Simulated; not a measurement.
## Levels of theory for Y₃BN₄ (ordering on wurtzite)

All numbers come from a plane-wave code. No magnetic order. The prototype was imposed, so other structures may be more stable.

Structure: Y₃BN₄ as one 8-atom ordering (Cm) on the wurtzite lattice (it has left that coordination), at its r2SCAN minimum. It is monoclinic, Cm (No. 8); conventional cell a = 12.072 Å, b = 3.968 Å, c = 6.827 Å, β = 122.2°, 17.29 Å³ an atom. B is surrounded by 2 N at 1.34–1.36 Å; Y is surrounded by 4 N at 2.09–2.41 Å; N is surrounded by 1 B at 1.36 Å and 3 Y at 2.41–2.53 Å; N is surrounded by 1 B at 1.34 Å and 2 Y at 2.34 Å; Y is surrounded by 4 N at 2.14–2.34 Å; Y is surrounded by 4 N at 2.11–2.53 Å; N is surrounded by 4 Y at 2.21–2.29 Å; N is surrounded by 3 Y at 2.09–2.14 Å.

```cif
data_structure
_symmetry_space_group_name_H-M 'Cm'
_symmetry_Int_Tables_number 8
_cell_length_a 12.0721
_cell_length_b 3.9683
_cell_length_c 6.8268
_cell_angle_alpha 90.000
_cell_angle_beta 122.232
_cell_angle_gamma 90.000
_cell_volume 276.64
loop_
_atom_site_label
_atom_site_type_symbol
_atom_site_symmetry_multiplicity
_atom_site_Wyckoff_symbol
_atom_site_fract_x
_atom_site_fract_y
_atom_site_fract_z
_atom_site_occupancy
B1 B 2 a 0.94148 0.00000 0.47911 1
Y1 Y 2 a 0.83965 0.50000 0.67907 1
N1 N 2 a 0.82431 0.00000 0.46449 1
N2 N 2 a 0.03610 0.00000 0.43246 1
Y2 Y 2 a 0.02352 0.50000 0.23988 1
Y3 Y 2 a 0.73570 0.00000 0.03452 1
N3 N 2 a 0.31079 0.00000 0.97949 1
N4 N 2 a 0.03845 0.50000 0.94098 1
```

On this one geometry the levels give:
```csv
level,k mesh,gap (eV),kind,edges,least direct gap (eV),rough cost
PBE,8×8×6,1.68,indirect,A → Γ,1.85,80 core-seconds
PBE+SOC,8×8×6,1.68,indirect,A → Γ,1.85,9 core-minutes
r2SCAN,8×8×6,1.99,indirect,A → Γ,2.15,2.3 core-minutes
HSE06,4×4×4,2.54,indirect,A → Γ,2.71,10 core-minutes
PBE0,4×4×4,3.23,indirect,A → Γ,3.41,10 core-minutes
```
PBE: smearing of 0.02 eV; the others have fixed occupations.
Wave cutoffs: 420 eV, 500 eV (r2SCAN).
Costs come from shared machines and give only the order; PBE's includes the band path. The runs had 4 threads of Arm Neoverse V2, with other jobs on the host.

With HSE06 the valence top lies at A and the conduction bottom at Γ, 2.54 eV higher; the smallest vertical gap, at Γ, is 2.71 eV. Spin-orbit coupling changes the PBE gap by 0.000 eV, to 1.68 eV.

r2SCAN covers 36 % of the step from PBE to HSE06, while HSE06 needs about 4 times r2SCAN's rough cost (on a coarser mesh). Spin-orbit coupling moves PBE's least or direct gap by up to 0.000 eV, so it can be left out where a tenth of an eV counts. All these functionals give a gap of the same kind, indirect.

Only the levels marked +SOC include spin-orbit coupling.
